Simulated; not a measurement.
# Ordered cells of B(As,Sb) on the zincblende lattice

Small ordered supercells, each relaxed with r2SCAN; x is the share of Sb. They stand for particular orderings, not for the random alloy. All cells are spin-unpolarised, without nuclear motion, and some may be hypothetical.

- B₄SbAs₃ (R3m, 8 atoms): space group R3m (No. 160), trigonal; conventional cell a = 3.470 Å, c = 34.028 Å, 14.78 Å³ an atom. As has 4 B at 2.05–2.11 Å; As has 4 B at 2.07–2.11 Å; Sb has 4 B at 2.17–2.28 Å; B has 4 As at 2.07–2.11 Å; B has 3 As at 2.11 Å and 1 Sb at 2.28 Å; B has 1 As at 2.05 Å and 3 Sb at 2.17 Å.
- B₄SbAs₃ (I-42m, 8 atoms): it is tetragonal, I-42m (No. 121); a = 4.904 Å, c = 9.792 Å in the conventional setting, 14.72 Å³ an atom. As is surrounded by 4 B at 2.10 Å; B is surrounded by 3 As at 2.07–2.10 Å and 1 Sb at 2.23 Å; As is surrounded by 4 B at 2.07 Å; Sb is surrounded by 4 B at 2.23 Å.
- B₄SbAs₃ (P-4m2, 8 atoms): the symmetry is P-4m2 (No. 115, tetragonal); a = 3.465 Å, c = 9.820 Å in the conventional setting, 14.74 Å³ an atom. As has 4 B at 2.09–2.10 Å; B has 4 As at 2.10 Å; As has 4 B at 2.10 Å; B has 2 As at 2.09 Å and 2 Sb at 2.22 Å; Sb has 4 B at 2.22 Å.
- B₂SbAs (Cm, 8 atoms): the symmetry is Cm (No. 8, monoclinic); a = 11.745 Å, b = 3.549 Å, c = 6.159 Å, β = 99.9° in the conventional setting, 15.80 Å³ an atom. Around As lie 4 B at 2.09–2.12 Å; around Sb lie 4 B at 2.24–2.27 Å; around As lie 4 B at 2.06–2.13 Å; around Sb lie 4 B at 2.23–2.28 Å; around B lie 2 As at 2.12 Å and 2 Sb at 2.25–2.27 Å; around B lie 2 As at 2.09 Å and 2 Sb at 2.24 Å; around B lie 3 As at 2.09–2.13 Å and 1 Sb at 2.28 Å; around B lie 1 As at 2.06 Å and 3 Sb at 2.23–2.25 Å.
- B₂SbAs (P-4m2, 8 atoms): the symmetry is P-4m2 (No. 115, tetragonal); a = 3.550 Å, c = 10.055 Å in the conventional setting, 15.84 Å³ an atom. As has 4 B at 2.12–2.13 Å; B has 4 As at 2.13 Å; B has 2 As at 2.12 Å and 2 Sb at 2.24 Å; Sb has 4 B at 2.23–2.24 Å; B has 4 Sb at 2.23 Å.
- B₄Sb₃As (Cm, 8 atoms): space group Cm (No. 8), monoclinic; conventional cell a = 12.036 Å, b = 3.634 Å, c = 6.295 Å, β = 100.0°, 16.95 Å³ an atom. As has 4 B at 2.08–2.17 Å; Sb has 4 B at 2.25–2.31 Å; Sb has 4 B at 2.23–2.28 Å; B has 2 As at 2.17 Å and 2 Sb at 2.28–2.31 Å; B has 1 As at 2.10 Å and 3 Sb at 2.27–2.28 Å; B has 1 As at 2.08 Å and 3 Sb at 2.25 Å; B has 4 Sb at 2.23–2.25 Å.
- B₄Sb₃As (I-42m, 8 atoms): it is tetragonal, I-42m (No. 121); conventional cell a = 5.135 Å, c = 10.256 Å, 16.90 Å³ an atom. As has 4 B at 2.10 Å; B has 1 As at 2.10 Å and 3 Sb at 2.26–2.29 Å; Sb has 4 B at 2.26 Å; Sb has 4 B at 2.29 Å.

d is direct, i indirect.

| cell | x | volume (Å³/atom) | gap, r2SCAN (eV) | gap, HSE06 (eV) | gap, PBE0 (eV) |
| --- | --- | --- | --- | --- | --- |
| B₄SbAs₃ (R3m, 8 atoms) | 0.250 | 14.78 | 0.85 i (Γ → (0.198, 0.198, -0.203)) | – | – |
| B₄SbAs₃ (I-42m, 8 atoms) | 0.250 | 14.72 | 1.19 i (Γ → Γ–M (0.39)) | 1.63 i (Γ → Γ–M (0.39)) | 2.29 i (Γ → Γ–M (0.39)) |
| B₄SbAs₃ (P-4m2, 8 atoms) | 0.250 | 14.74 | 1.03 i (Γ → Γ–Z (0.89)) | 1.51 i (Γ → Γ–Z (0.89)) | 2.20 i (Γ → Γ–Z (0.89)) |
| B₂SbAs (Cm, 8 atoms) | 0.500 | 15.80 | 0.92 i (Γ → (0.406, 0.406, -0.190)) | 1.37 i (Γ → (0.406, 0.406, -0.190)) | 2.04 i (Γ → (0.406, 0.406, -0.190)) |
| B₂SbAs (P-4m2, 8 atoms) | 0.500 | 15.84 | 0.79 i (Γ → Γ–Z (0.75)) | 1.28 i (Γ → Γ–Z (0.75)) | 1.97 i (Γ → Γ–Z (0.75)) |
| B₄Sb₃As (Cm, 8 atoms) | 0.750 | 16.95 | 0.87 i (Γ → (3/8, 3/8, -1/4)) | – | – |
| B₄Sb₃As (I-42m, 8 atoms) | 0.750 | 16.90 | 0.94 i (Γ → Γ–M (0.30)) | 1.34 i (Γ → Γ–M (0.30)) | 1.99 i (Γ → Γ–M (0.30)) |

Q: Which of the orderings at x = 0.250 has the lowest r2SCAN energy?

A: B₄SbAs₃ (I-42m, 8 atoms); above it B₄SbAs₃ (P-4m2, 8 atoms) by 10, B₄SbAs₃ (R3m, 8 atoms) by 18 meV an atom.

Q: Which of the orderings at x = 0.500 has the lowest r2SCAN energy?

A: B₂SbAs (Cm, 8 atoms); above it B₂SbAs (P-4m2, 8 atoms) by 12 meV an atom.

Q: Which of the orderings at x = 0.750 has the lowest r2SCAN energy?

A: B₄Sb₃As (I-42m, 8 atoms); above it B₄Sb₃As (Cm, 8 atoms) by 10 meV an atom.

No spin-orbit coupling is included; it can move band edges with weight on the heavy atoms by tenths of an eV.

Where an edge lies off the special points, it is a point of the mesh or the k point where a search put PBE's edge or least direct gap, reused for the other functionals, whose own edges may lie a little apart.

Coordinates of k points refer to the reciprocal vectors of the primitive cell of the runs.

The meshes of the hybrids are coarse, so their gaps aren't converged to the digits shown.

Wall time of the runs with 8 atoms in the input: PBE band structure (7 runs), 3.9 to 35 s each; PBE relaxation (5 runs), 12 s to 3 min each; r2SCAN single point (7 runs), 4.8 to 62 s each; HSE06 single point (5 runs), 32 s to 6.1 min each; PBE0 single point (5 runs), 34 s to 6 min each; r2SCAN relaxation (7 runs), 10 s to 3.7 min each. They ran on 4 threads of various AMD EPYC, Arm Neoverse and Intel Xeon processors. Launch command: `dft run input.yaml --threads 4 --pin off --max-ram 6451MiB --backend cpu --events-out ev --progress --plain --runs-dir out`. Each time covers all that its run computed. The hosts were shared, so the times are rough. The program was a development build.
